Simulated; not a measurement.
Level of theory: DFT PBE, scalar-relativistic, plane waves, PAW. All cells share a 420 eV cutoff and Γ-centred k meshes spaced about 0.3 Å⁻¹ or finer (0.25 for metals, 2π included). No spin polarisation.

Temperature and zero-point effects are left out.

Two relaxed structures of Ti2C5:

1.

```xyz
7
Lattice="2.6978 0.0000 0.0000 -1.3489 2.3364 0.0000 0.0000 0.0000 10.6310" Properties=species:S:1:pos:R:3 pbc="T T T"
Ti    0.0000    1.5576    1.3013
Ti    1.3489    0.7788    9.3297
C     0.0000    0.0000    3.2282
C     1.3489    0.7788    3.1894
C     0.0000    0.0000    7.4028
C     0.0000    1.5576    7.4416
C     0.0000    0.0000    0.0000
```

2.

```xyz
7
Lattice="6.2659 -1.3179 0.0000 6.2659 1.3179 0.0000 -0.7655 0.0000 4.2706" Properties=species:S:1:pos:R:3 pbc="T T T"
Ti    6.6735    0.0000    3.4109
Ti    5.0926    0.0000    0.8597
C     2.3534    0.0000    3.8964
C     2.6956    0.0000    2.4712
C     9.4128    0.0000    0.3742
C     9.0705    0.0000    1.7995
C     0.0000    0.0000    0.0000
```

Task: Which is lower in energy, and by how much?

Result: Cell 1 is lower, by 44 meV/atom. Cell 1 has space group P-3m1 (No. 164), 9.6 Å³/atom and no gap on its mesh; cell 2 has space group C2/m (No. 12), 10.1 Å³/atom and no gap. Counting C atoms around Ti (those within 1.25 times the shortest such distance or 1.15 times the sum of covalent radii, 1.27 where that leaves under three; a plus sign parts nearer from farther groups), cell 1 has Ti 3+6 and cell 2 has Ti 2+3. Cell 1 and cell 2 both hold C–C nets. Even the lower one lies +0.17 eV/atom against the reference forms of the elements (uncorrected), so neither is stable at this level. Both come from trial cells of a structure search.

Trial moments fell under 0.15 μB along the way in P-3m1 and C2/m; another start might hold them. With atoms moved at random, cell 1 and cell 2 came back.

Wall time of the runs, where recorded: PBE single point (2 runs, 7 atoms), 12 to 30 s each on one thread; PBE cell relaxation (2 runs, 7 atoms), 85 s to 6.8 min each on one thread; PBE phonon run, 7.9 min on 3 threads. They ran on Intel Xeon Platinum 8259CL (Skylake/Cascade Lake). Launch command of the longest: `dft run input.yaml --threads 3 --pin off --max-ram 7680MiB --backend cpu --events-out ev --progress --plain --runs-dir out`. Each time covers all that its run computed. The hosts were shared with other jobs. The program was a development build.
